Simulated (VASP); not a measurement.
# BaZrO3 (Pm-3m) in VASP: settings compared

The runs below take BaZrO3 through relaxation of cell and atoms, with LDA, PBE, r2SCAN.

Program: VASP 6.6.1. These are calculated values, not measurements. Logs are shortened: lines on timing, memory, paths and dates and some standing lists are left out, and cuts for length are marked.

### Step 1. Starting point

The structure is cubic, space group Pm-3m (No. 221). Conventional cell: a = 4.191 Å, b = 4.191 Å, c = 4.191 Å, α = 90.00°, β = 90.00°, γ = 90.00°. Around Ba (site symmetry m-3m) lie 12 O at 2.96 Å. Around Zr (site symmetry m-3m) lie 6 O at 2.10 Å. Around O (site symmetry 4/mmm) lie 2 Zr at 2.10 Å.

The cell was built by a generator and needn't be a form met in nature.

### Step 2. Relaxation of cell and atoms, LDA

Input file INCAR:

```
  PREC = Accurate
  ENCUT = 600
  EDIFF = 1E-6
  ISMEAR = 0
  SIGMA = 0.03
  LREAL = False
  LASPH = True
  NELM = 80
  ALGO = Normal
  ISIF = 3
  LWAVE = False
  LCHARG = False
  IBRION = 2
  NSW = 90
  EDIFFG = -0.01
```

Input file KPOINTS:

```
Automatic mesh
0
Gamma
  6 6 6
```

Input file POSCAR:

```
BaZrO3
1.0
    4.1913400000      0.0000000000      0.0000000000
    0.0000000000      4.1913400000      0.0000000000
    0.0000000000      0.0000000000      4.1913400000
Ba Zr O
1 1 3
Direct
    0.5000000000      0.5000000000      0.5000000000
    0.0000000000      0.0000000000      0.0000000000
    0.5000000000      0.0000000000      0.0000000000
    0.0000000000      0.5000000000      0.0000000000
    0.0000000000      0.0000000000      0.5000000000
```

Potentials or basis: VASP PAW LDA potentials, release 64 (Ba_sv, Zr_sv, O).

Run with:

```
$ cat potpaw_LDA.64/Ba_sv/POTCAR potpaw_LDA.64/Zr_sv/POTCAR potpaw_LDA.64/O/POTCAR > POTCAR
$ mpirun -np 1 vasp_std > vasp.out
```

OUTCAR:

```text
PREC = Accurate
   ENCUT = 600
   EDIFF = 1E-6
   ISMEAR = 0
   LREAL = False
   LASPH = True
   NELM = 80
   ISIF = 3
   IBRION = 2
   NSW = 90
   EDIFFG = -0.01

 ion  position               nearest neighbor table
   1  0.500  0.500  0.500-   3 2.96   4 2.96   5 2.96   3 2.96   4 2.96   3 2.96   5 2.96   3 2.96
                             4 2.96   5 2.96   4 2.96   5 2.96   2 3.63   2 3.63   2 3.63   2 3.63
   2  0.000  0.000  0.000-   3 2.10   4 2.10   5 2.10   5 2.10   4 2.10   3 2.10   1 3.63   1 3.63
                             1 3.63   1 3.63   1 3.63   1 3.63   1 3.63   1 3.63
   3  0.500  0.000  0.000-   2 2.10   2 2.10   1 2.96   1 2.96   1 2.96   1 2.96
   4  0.000  0.500  0.000-   2 2.10   2 2.10   1 2.96   1 2.96   1 2.96   1 2.96
   5  0.000  0.000  0.500-   2 2.10   2 2.10   1 2.96   1 2.96   1 2.96   1 2.96

  LATTYP: Found a simple cubic cell.
 ALAT       =     4.1913400000

  Lattice vectors:

 A1 = (   4.1913400000,   0.0000000000,   0.0000000000)
 A2 = (   0.0000000000,   4.1913400000,   0.0000000000)
 A3 = (   0.0000000000,   0.0000000000,   4.1913400000)

Analysis of symmetry for initial positions (statically):
=====================================================================
 Subroutine PRICEL returns:
 Original cell was already a primitive cell.

 Routine SETGRP: Setting up the symmetry group for a
 simple cubic supercell.

 Subroutine GETGRP returns: Found 48 space group operations
 (whereof 48 operations were pure point group operations)
 out of a pool of 48 trial point group operations.

The static configuration has the point symmetry O_h .

Analysis of symmetry for dynamics (positions and initial velocities):
=====================================================================
 Subroutine PRICEL returns:
 Original cell was already a primitive cell.

 Routine SETGRP: Setting up the symmetry group for a
 simple cubic supercell.

 Subroutine GETGRP returns: Found 48 space group operations
 (whereof 48 operations were pure point group operations)
 out of a pool of 48 trial point group operations.

The dynamic configuration has the point symmetry O_h .

 Subroutine INISYM returns: Found 48 space group operations
 (whereof 48 operations are pure point group operations),
 and found     1 'primitive' translations

----------------------------------------------------------------------------------------

                                     Primitive cell

[... 83 lines left out ...]
   ISTART =      0    job   : 0-new  1-cont  2-samecut
   ICHARG =      2    charge: 1-file 2-atom 10-const
   ISPIN  =      1    spin polarized calculation?
   LNONCOLLINEAR =      F non collinear calculations
   LSORBIT =      F    spin-orbit coupling
   LASPH  =      T    aspherical Exc in radial PAW
   ENCUT  =  600.0 eV  44.10 Ry    6.64 a.u.   8.37  8.37  8.37*2*pi/ulx,y,z
   NELM   =     80;   NELMIN=  2; NELMDL= -5     # of ELM steps
   EDIFF  = 0.1E-05   stopping-criterion for ELM
   LREAL  =      F    real-space projection
   EDIFFG = -.1E-01   stopping-criterion for IOM
   NSW    =     90    number of steps for IOM
   IBRION =      2    ionic relax: 0-MD 1-quasi-New 2-CG
   NFREE  =      1    steps in history (QN), initial steepest desc. (CG)
   ISIF   =      3    stress and relaxation
   ISYM   =      2    0-nonsym 1-usesym 2-fastsym
   POTIM  = 0.5000    time-step for ionic-motion
   TEBEG  =    0.0;   TEEND  =   0.0 temperature during run
   PSTRESS=    0.0 pullay stress
   NELECT =      40.0000    total number of electrons
   NUPDOWN=      -1.0000    fix difference up-down
   EMIN   =  10.00;   EMAX   =-10.00  energy-range for DOS
   EFERMI =   0.00;   METHOD = LEGACY
   ISMEAR =     0;   SIGMA  =   0.03  broadening in eV -4-tet -1-fermi 0-gaus
   EFERMI_NEDOS =   21; number of points for ismear=-14 and -15
   IALGO  =     38    algorithm
   IMIX   =      4    mixing-type and parameters
     AMIX     =   0.40;   BMIX     =  1.00
     AMIX_MAG =   1.60;   BMIX_MAG =  1.00
  volume/ion in A,a.u.               =      14.73        99.38
  Fermi-wavevector in a.u.,A,eV,Ry     =   1.335802  2.524299 24.277770  1.784366
  Thomas-Fermi vector in A             =   2.464478
   LORBIT       =      0    0 simple, 1 ext, 2 COOP (PROOUT), +10 PAW based schemes
   GGA     = CA    functional components
   LHFCALC =     F    Hartree Fock is set to
   AEXX    =    0.0000 exact exchange contribution
   IVDW    =     0    specifies the selected vdW correction
   LEPSILON=     F    determine dielectric tensor
   LRPA    =     F    only Hartree local field effects (RPA)
 conjugate gradient relaxation of ions
 non-spin polarized calculation
 Gauss-broadening in eV      SIGMA  =   0.03
  energy-cutoff  :      600.00
  volume of cell :       73.63
 maximum number of plane-waves:      2517
 NGX is ok and might be reduce to    36
   NGX = 17   NGY = 17   NGZ = 17

--------------------------------------- Ionic step        1  -------------------------------------------

 number of electron      40.0000010 magnetization

 Free energy of the ion-electron system (eV)
  ---------------------------------------------------
  ext. energy  EPLUGINS =         0.00000000
  ---------------------------------------------------
  free energy    TOTEN  =       -45.72940963 eV

  energy without entropy =      -45.72940963  energy(sigma->0) =      -45.72940963

------------------------ aborting loop because EDIFF is reached ----------------------------------------

  FORCE on cell =-STRESS in cart. coord.  units (eV):
  Direction    XX          YY          ZZ          XY          YZ          ZX
  --------------------------------------------------------------------------------------
  -------------------------------------------------------------------------------------
  Total       -1.8375582     -1.8375582     -1.8375582      0.0000000      0.0000000     -0.0000000
  in kB      -39.9846226    -39.9846226    -39.9846226      0.0000000      0.0000000     -0.0000000
  external PRESSURE =     -39.9846226 kB  Pullay stress =       0.0000000 kB
[... 65 lines left out ...]
--------------------------------------- Ionic step        3  -------------------------------------------

 number of electron      39.9999994 magnetization

 Free energy of the ion-electron system (eV)
  ---------------------------------------------------
  ext. energy  EPLUGINS =         0.00000000
  ---------------------------------------------------
  free energy    TOTEN  =       -45.75176939 eV

  energy without entropy =      -45.75176939  energy(sigma->0) =      -45.75176939

 E-fermi :   3.8722     XC(G=0): -11.3563

 val. band max:        3.6446771462   @ k =   0.5000   0.5000   0.5000
 cond. band min:       6.7632876542   @ k =   0.0000   0.0000   0.0000
 fundamental gap:      3.1186105079
 Fermi energy:         3.8721560998

 k-point     1 :       0.0000    0.0000    0.0000
  band No.  band energies     occupation
      1     -42.8686      2.00000
      2     -21.4191      2.00000
      3     -21.2419      2.00000
      4     -21.2419      2.00000
      5     -21.2419      2.00000
      6     -12.4525      2.00000
[... 561 lines left out ...]
  FREE ENERGIE OF THE ION-ELECTRON SYSTEM (eV)
  ---------------------------------------------------
  free  energy   TOTEN  =       -45.7517693899 eV

  energy  without entropy=      -45.7517693899  energy(sigma->0) =      -45.75176939

 reached required accuracy - stopping structural energy minimisation
```

CONTCAR:

```text
BaZrO3
   1.00000000000000
     4.1579292180044982    0.0000000000000000   -0.0000000000000000
     0.0000000000000000    4.1579292180044982    0.0000000000000000
     0.0000000000000000    0.0000000000000000    4.1579292180044982
  Ba              Zr              O
     1     1     3
Direct
     0.5000000000000000    0.5000000000000000    0.5000000000000000
     0.0000000000000000    0.0000000000000000    0.0000000000000000
     0.5000000000000000    0.0000000000000000    0.0000000000000000
     0.0000000000000000    0.5000000000000000    0.0000000000000000
     0.0000000000000000    0.0000000000000000    0.5000000000000000

  0.00000000E+00  0.00000000E+00  0.00000000E+00
  0.00000000E+00  0.00000000E+00  0.00000000E+00
  0.00000000E+00  0.00000000E+00  0.00000000E+00
  0.00000000E+00  0.00000000E+00  0.00000000E+00
  0.00000000E+00  0.00000000E+00  0.00000000E+00
```

It took 35 s on 1 thread of Intel Xeon 6975P-C (Granite Rapids), shared host; peak memory 0.21 GiB.

Results:

```
Free energy                            : -45.7518 eV
Relaxed volume                         : 14.38 Å³/atom
Relaxed cell                           : a = 4.158 Å, b = 4.158 Å, c = 4.158 Å, α = 90.00°, β = 90.00°, γ = 90.00°
Space group after relaxing (to 0.05 Å) : Pm-3m (No. 221)
Energy gained by relaxing              : 4.5 meV/atom
Ionic steps                            : 3
Pressure after relaxing                : 0.0 GPa
Band gap on the k mesh                 : 3.12 eV, indirect (least direct gap 3.31 eV)
```

Step by step:
```csv
step,energy change (eV),largest force (eV/Å),pressure (GPa),volume (Å³)
1,0.0000,0.0000,-4.00,73.63
2,0.0126,0.0000,5.52,69.78
3,-0.0224,0.0000,-0.03,71.88
```

Final structure:
```cif
data_structure
_symmetry_space_group_name_H-M 'P 1'
_symmetry_Int_Tables_number 1
_cell_length_a 4.1579
_cell_length_b 4.1579
_cell_length_c 4.1579
_cell_angle_alpha 90.000
_cell_angle_beta 90.000
_cell_angle_gamma 90.000
_cell_volume 71.88
loop_
_atom_site_label
_atom_site_type_symbol
_atom_site_fract_x
_atom_site_fract_y
_atom_site_fract_z
_atom_site_occupancy
Ba1 Ba 0.50000 0.50000 0.50000 1
Zr1 Zr 0.00000 0.00000 0.00000 1
O1 O 0.50000 0.00000 0.00000 1
O2 O 0.00000 0.50000 0.00000 1
O3 O 0.00000 0.00000 0.50000 1
```

Caveat: spin-orbit coupling is left out, which moves the levels of the heavy elements.

### Step 3. Relaxation of cell and atoms, LDA

This run uses another cell than the first one, of 14.38 Å³/atom, 0.976 times its volume.

Edit INCAR of step 2 so:

```diff
@@ -2,3 +2,3 @@
   ENCUT = 600
-  EDIFF = 1E-6
+  EDIFF = 1E-7
   ISMEAR = 0
@@ -14,2 +14,2 @@
   NSW = 90
-  EDIFFG = -0.01
+  EDIFFG = -0.005
```

KPOINTS is that of step 2.

Input file POSCAR:

```
BaZrO3                                  
1.0
    4.1579292180      0.0000000000     -0.0000000000
    0.0000000000      4.1579292180      0.0000000000
    0.0000000000      0.0000000000      4.1579292180
  Ba              Zr              O             
     1     1     3
Direct
     0.5000000000000000    0.5000000000000000    0.5000000000000000
     0.0000000000000000    0.0000000000000000    0.0000000000000000
     0.5000000000000000    0.0000000000000000    0.0000000000000000
     0.0000000000000000    0.5000000000000000    0.0000000000000000
     0.0000000000000000    0.0000000000000000    0.5000000000000000
```

Potentials or basis: VASP PAW LDA potentials, release 64 (Ba_sv, Zr_sv, O).

Run with:

```
$ cat potpaw_LDA.64/Ba_sv/POTCAR potpaw_LDA.64/Zr_sv/POTCAR potpaw_LDA.64/O/POTCAR > POTCAR
$ mpirun -np 1 vasp_std > vasp.out
```

It took 15 s on 1 thread of Intel Xeon 6975P-C (Granite Rapids), shared host; peak memory 0.2 GiB.

Results (log left out):

```
Free energy             : -45.7484 eV
Pressure after relaxing : 0.0 GPa
Band gap on the k mesh  : 3.12 eV, indirect (least direct gap 3.31 eV)
```

Final structure:
```cif
data_structure
_symmetry_space_group_name_H-M 'P 1'
_symmetry_Int_Tables_number 1
_cell_length_a 4.1579
_cell_length_b 4.1579
_cell_length_c 4.1579
_cell_angle_alpha 90.000
_cell_angle_beta 90.000
_cell_angle_gamma 90.000
_cell_volume 71.88
loop_
_atom_site_label
_atom_site_type_symbol
_atom_site_fract_x
_atom_site_fract_y
_atom_site_fract_z
_atom_site_occupancy
Ba1 Ba 0.50000 0.50000 0.50000 1
Zr1 Zr 0.00000 0.00000 0.00000 1
O1 O 0.50000 0.00000 0.00000 1
O2 O 0.00000 0.50000 0.00000 1
O3 O 0.00000 0.00000 0.50000 1
```

Levels at points of the mesh, in eV from the valence-band top:
```tsv
k point	band 17	band 18	band 19	band 20	band 21	band 22	band 23	band 24
(0.00, 0.00, 0.00)	-1.04	-0.19	-0.19	-0.19	3.12	3.12	3.12	4.54
(0.50, 0.00, 0.00)	-1.80	-1.80	-0.41	-0.41	3.60	5.81	5.81	6.42
(0.50, 0.50, 0.00)	-0.93	-0.93	-0.72	-0.08	5.78	5.78	6.53	6.62
(0.50, 0.50, 0.50)	-2.57	0.00	0.00	0.00	6.01	6.01	6.01	7.18
```

Caveat: the relaxation stopped at its first step, so nothing moved; spin-orbit coupling is left out, which moves the levels of the heavy elements.

### Step 4. Relaxation of cell and atoms, PBE

Input file INCAR:

```
  PREC = Accurate
  ENCUT = 600
  EDIFF = 1E-6
  ISMEAR = 0
  SIGMA = 0.03
  LREAL = False
  LASPH = True
  NELM = 80
  ALGO = Normal
  ISIF = 3
  LWAVE = False
  LCHARG = False
  GGA = PE
  IBRION = 2
  NSW = 90
  EDIFFG = -0.01
```

KPOINTS is that of step 3.

Input file POSCAR:

```
BaZrO3
1.0
    4.1913400000      0.0000000000      0.0000000000
    0.0000000000      4.1913400000      0.0000000000
    0.0000000000      0.0000000000      4.1913400000
Ba Zr O
1 1 3
Direct
    0.5000000000      0.5000000000      0.5000000000
    0.0000000000      0.0000000000      0.0000000000
    0.5000000000      0.0000000000      0.0000000000
    0.0000000000      0.5000000000      0.0000000000
    0.0000000000      0.0000000000      0.5000000000
```

Potentials or basis: VASP PAW PBE potentials, release 64 (Ba_sv, Zr_sv, O).

Run with:

```
$ cat potpaw_PBE.64/Ba_sv/POTCAR potpaw_PBE.64/Zr_sv/POTCAR potpaw_PBE.64/O/POTCAR > POTCAR
$ mpirun -np 1 vasp_std > vasp.out
```

Wall time 83 s (1 thread of Intel Xeon Platinum 8488C (Sapphire Rapids), shared host); peak memory 0.24 GiB.

The run converged. Its results:

- Free energy: -41.7284 eV
- Relaxed volume: 15.19 Å³/atom
- Relaxed cell: a = 4.235 Å, b = 4.235 Å, c = 4.235 Å, α = 90.00°, β = 90.00°, γ = 90.00°
- Space group after relaxing (to 0.05 Å): Pm-3m (No. 221)
- Energy gained by relaxing: 6.9 meV/atom
- Ionic steps: 3
- Pressure after relaxing: 0.0 GPa
- Band gap on the k mesh: 3.12 eV, indirect (least direct gap 3.38 eV)

The path:
| step | energy change (eV) | largest force (eV/Å) | pressure (GPa) | volume (Å³) |
| --- | --- | --- | --- | --- |
| 1 | 0.0000 | 0.0000 | 4.94 | 73.63 |
| 2 | 0.0050 | 0.0000 | -4.70 | 78.57 |
| 3 | -0.0347 | 0.0000 | -0.01 | 75.96 |

Final structure:
```xyz
5
Lattice="4.2351 0.0000 0.0000 0.0000 4.2351 0.0000 0.0000 0.0000 4.2351" Properties=species:S:1:pos:R:3 pbc="T T T"
Ba    2.1176    2.1176    2.1176
Zr    0.0000    0.0000    0.0000
O     2.1176    0.0000    0.0000
O     0.0000    2.1176    0.0000
O     0.0000    0.0000    2.1176
```

Levels at points of the mesh, in eV from the valence-band top:
| k point | band 16 | band 17 | band 18 | band 19 | band 20 | band 21 | band 22 | band 23 | band 24 |
| --- | --- | --- | --- | --- | --- | --- | --- | --- | --- |
| (0.00, 0.00, 0.00) | -0.94 | -0.94 | -0.26 | -0.26 | -0.26 | 3.12 | 3.12 | 3.12 | 4.61 |
| (0.50, 0.00, 0.00) | -1.69 | -1.69 | -1.60 | -0.49 | -0.49 | 3.54 | 5.51 | 5.51 | 6.32 |
| (0.50, 0.50, 0.00) | -2.31 | -0.93 | -0.93 | -0.86 | -0.07 | 5.48 | 5.48 | 6.27 | 6.31 |
| (0.50, 0.50, 0.50) | -2.52 | -2.52 | 0.00 | 0.00 | 0.00 | 5.86 | 5.86 | 5.86 | 6.73 |

Caveat: spin-orbit coupling is left out, which moves the levels of the heavy elements. A k mesh can miss the band edges.

(Continued in part 2 of 3.)
